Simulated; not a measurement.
Input

```yaml
crystal:
  lattice:
    - [-2.0835148362, 2.0835148362, 2.0835148362]
    - [2.0835148362, -2.0835148362, 2.0835148362]
    - [2.0835148362, 2.0835148362, -2.0835148362]
  atoms:
    - { symbol: Pb, position: [0.0, 0.0, 0.0] }
hamiltonian:
  xc: blyp
  pseudopotentials:
    kind: paw
    paw:
      Pb: "pseudopotentials/Pb.paw"
basis:
  ecutwfc: 420
  fft_grid_basis: typed
kpoints:
  mp_grid: { grid: [12, 12, 12], shift: [0, 0, 0] }
magnetization:
  spin_polarized: false
scf:
  occupations: { method: fermi_dirac, width: 0.1 }
  lower_state_search: "off"
output:
  stress: true
```

and its output:

```
Engine: dft, aarch64-unknown-linux-gnu
Pseudopotentials: kind: paw
Pseudopotential: Pb, paw, valence charge 14, recommended cutoff 420 eV (normal) 
Functional definition: BLYP
  parameter beta = 0.0042
  parameter a = 0.04918
  parameter b = 0.132
  parameter c = 0.2533
  parameter d = 0.349
  exchange = b88_x(beta = beta)
  correlation = lyp_c(a = a, b = b, c = c, d = d)
Crystal: 1 atoms, lattice volume = 36.178 Å³
Basis set: ecut = 420 eV, 683 PW (Γ), exchange–correlation on 50×50×50 points (8 copies of the dense FFT grid, shifted against one another)
Bands: 11, of which v1, the nominal top of the filled ones, is band 7 counted from 1 (6 counted from 0)
Symmetry: 48 space group operations
Space group: Im-3m (ITA 229), of the structure as read, at distance tolerance 3.3e-5 Å
k-points: 72 of 1728
Non-local potential: Pb, projectors of the file, l = 0: 2, l = 1: 2, l = 2: 2, l = 3: 2
PAW form: soft (Blöchl's): semilocal exchange-correlation on the pseudo side does not see the compensation charge
PAW frozen core: Pb, regenerated for the run's functional, and the local potential with it (the file was generated under x = pbe(κ = 0.804, μ = 0.2195149727645171), c = pbe(β = 0.06672455060314922))
PAW one-centre angular grid: Pb, 590 points (default); XC on 64 Gauss nodes
Initial density: superposition of atomic densities (neutral atoms: chi_scale 0, normalization atom), corrected by the library's trained network
Initial wavefunctions: pseudopotential atomic-orbital guess
Functional: x = b88, c = lyp
SCF iter   1: F=—  HF=-11934.612904 eV  |F-HF|=—  |Δ(HF+E_count)|=         —  Δρ=5.34e-3  dr2=7.30e-3  ethr=1.77e-3  ⟨swp⟩=5.4  Hψ=5038  notcnv=0
SCF iter   2: F=—  HF=-11934.611938 eV  |F-HF|=—  |Δ(HF+E_count)|=   9.66e-4  Δρ=3.25e-3  dr2=3.03e-3  ethr=5.21e-5  ⟨swp⟩=1.0  Hψ=1370  notcnv=0
SCF iter   3: F=—  HF=-11934.612028 eV  |F-HF|=—  |Δ(HF+E_count)|=   9.05e-5  Δρ=7.85e-4  dr2=3.05e-4  ethr=2.16e-5  ⟨swp⟩=2.0  Hψ=1294  notcnv=0
SCF iter   4: F=—  HF=-11934.612021 eV  |F-HF|=—  |Δ(HF+E_count)|=   6.95e-6  Δρ=4.04e-4  dr2=4.27e-5  ethr=2.18e-6  ⟨swp⟩=2.1  Hψ=1297  notcnv=0
SCF iter   5: F=—  HF=-11934.612020 eV  |F-HF|=—  |Δ(HF+E_count)|=   1.61e-6  Δρ=1.40e-4  dr2=4.99e-6  ethr=3.05e-7  ⟨swp⟩=2.7  Hψ=1295  notcnv=0
SCF iter   6: F=—  HF=-11934.612021 eV  |F-HF|=—  |Δ(HF+E_count)|=   1.50e-6  Δρ=2.41e-5  dr2=1.74e-7  ethr=3.57e-8  ⟨swp⟩=3.0  Hψ=1296  notcnv=0
SCF iter   7: F=-11934.612021 eV  HF=-11934.612021 eV  |F-HF|=4.27e-9  |Δ(HF+E_count)|=   1.87e-7  Δρ=4.28e-6  dr2=6.79e-9  ethr=7.14e-10  ⟨swp⟩=4.6  Hψ=2319  notcnv=0
SCF 1 converged in 7 iterations: F = -11934.612021 eV  dr2 = 6.79e-9
SCF converged after 7 iterations
Free energy (F): -11934.612021 eV
Harris-Foulkes:  -11934.612021 eV  (|F-HF|=4.27e-9)
Internal energy: -11934.589904 eV  (E = F + TS)
E sigma→0 (E₀):  -11934.600962 eV
Entropy (-TS):   -0.022118 eV (-22.118 meV/atom)
Fermi energy:    8.954061 eV
--- Per-component energies (eV) ---
  E_band       = -63.374897
  E_kinetic    = 287.924723
  E_local      = -1129.260481  (includes V_loc(G=0)·N_el)
  E_nonlocal   = 346.832944
  E_hartree    = 445.316747
  E_xc         = -217.703621
  E_vxc        = -128.690142  (∫ρ·V_xc dr)
  E_paw        = -10435.158917  (= ΣΔE_a)
  E_vpaw       = -330.818628  (= ΣTr[D̂ρ^β])
  E_aug_tail   = 0.000060  (compensation charges beyond the density's cutoff)
  E_ewald      = -1232.426983
  E_core_change = -0.114376  (= ΣΔE_core)
  E_smearing   = -0.022118  (= −TS)
  E_closure    = 0.000000  (closes the sum)
  Σ components = -11934.612021   (vs F -11934.612021, Δ=0.00e0)
--- Stress (GPa, compression-positive) ---
       -1.011797       0.000000      -0.000000
       -0.000000      -1.011797       0.000000
       -0.000000       0.000000      -1.011797
  P = ⅓ Tr σ = -1.0118 GPa (-10.118 kbar)
```

The BLYP equation of state behind this took 0.76 s (wall time) on 2 threads of Arm Neoverse V2. The host was shared with other jobs. The program was a development build.
